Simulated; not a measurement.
Computed with an electronic-structure code, DFT PBE, scalar-relativistic, plane waves, PAW. All cells share a 420 eV cutoff and Γ-centred k meshes spaced at most about 0.3 Å⁻¹ (about 0.25 or finer for metals, 2π included). No spin polarisation.

Temperature and zero-point effects are left out.

Task: Order these relaxed structures of Hf3SnS4 by energy, lowest first, with the energy over the lowest of them.
A.

```xyz
8
Lattice="3.6222 0.0000 0.0000 -1.8111 3.1370 0.0000 0.0000 0.0000 17.7490" Properties=species:S:1:pos:R:3 pbc="T T T"
Hf    1.8111    1.0457    0.0275
Hf    0.0000    2.0913    6.6616
Hf    0.0000    2.0913   11.0548
Sn    0.0000    0.0000    8.8584
S     0.0000    0.0000   16.3144
S     0.0000    2.0913    1.4886
S     1.8111    1.0457    5.2821
S     1.8111    1.0457   12.4341
```

B.

```xyz
8
Lattice="7.0769 0.0000 0.0000 -3.5384 6.1287 0.0000 0.0000 0.0000 3.4933" Properties=species:S:1:pos:R:3 pbc="T T T"
Hf    1.7117    3.0976    0.0000
Hf   -1.7117    3.0976    0.0000
Hf    0.0000    6.0623    0.0000
Sn    0.0000    0.0000    0.0000
S     1.5966    5.0076    1.7467
S     3.5384    2.0429    1.7467
S     0.0000    2.2422    1.7467
S    -1.5966    5.0076    1.7467
```

C.

```xyz
8
Lattice="3.6229 0.0000 0.0000 -1.8115 3.1375 0.0000 0.0000 0.0000 17.8274" Properties=species:S:1:pos:R:3 pbc="T T T"
Hf    0.0000    0.0000    0.0000
Hf    1.8115    1.0458   11.1098
Hf    0.0000    2.0917    6.7177
Sn    0.0000    0.0000    8.9137
S     1.8115    1.0458   16.3656
S     0.0000    2.0917    1.4619
S     0.0000    2.0917   12.4897
S     1.8115    1.0458    5.3377
```

Result: A (0 meV/atom), C (17 meV/atom), B (166 meV/atom). Forms: A P3m1; C P-3m1; B P-6m2. Counting S atoms around Hf and Sn (those within 1.25 times the shortest such distance or 1.15 times the sum of covalent radii; the shortest distance is added where it is long for a bond; a slash parts the counts of unlike sites): A has Hf 3/6, Sn 6 from 4.1 Å; C has Hf 3/6, Sn 6 from 4.1 Å; B has Hf 6, Sn 6. All come from invented guesses.

For metals, differences of a few meV/atom aren't resolved. No dispersion correction is applied, so the spacing and binding between layers, chains or molecules are poorly described (P3m1, P-3m1), and this can change margins and order among such cells. Spin–orbit coupling, which can matter for Hf, is left out. Cells relaxed within their symmetry can be saddle points. Some structure types and database cells were kept out of the candidates from the start, so a known form may be missing.
